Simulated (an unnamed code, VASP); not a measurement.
## Two plane-wave programs on MgSe

```xyz
2
Lattice="0.0000 2.7363 2.6375 2.7363 0.0000 2.6375 2.7363 2.7363 0.0000" Properties=species:S:1:pos:R:3 pbc="T T T"
Mg    0.0000    0.0000    0.0000
Se    2.7363    2.7363    2.6375
```

Change from the starting cell: uniaxial_z strain -3.6%.

Alike in both runs: task single point; functional PBE; k mesh 8 × 8 × 8; occupations fermi-dirac, width 0.02 eV; no spin polarisation.

|  | VASP | unnamed code |
| --- | --- | --- |
| version | VASP 6.6.1 | unnamed code |
| potentials or method | VASP PAW PBE potentials, release 64 (Mg, Se) | plane waves, PAW |
| plane-wave cutoff (eV) | 520 | 420 |
| valence electrons in the cell | 8 | 26 |

The unnamed code gave:

| Quantity | Value |
| --- | --- |
| gap on the k mesh at the Fermi level (eV) | 1.70 |
| pressure (GPa) | 4.0 |
| largest component of the traceless stress (GPa) | 2.79 |

Q: Estimate VASP's values.

A: gap on the k mesh at the Fermi level (eV): 1.68; pressure (GPa): 3.9; largest component of the traceless stress (GPa): 2.79.

The two sets of potentials don't hold the same shells in valence.

A k mesh can miss the band edges.
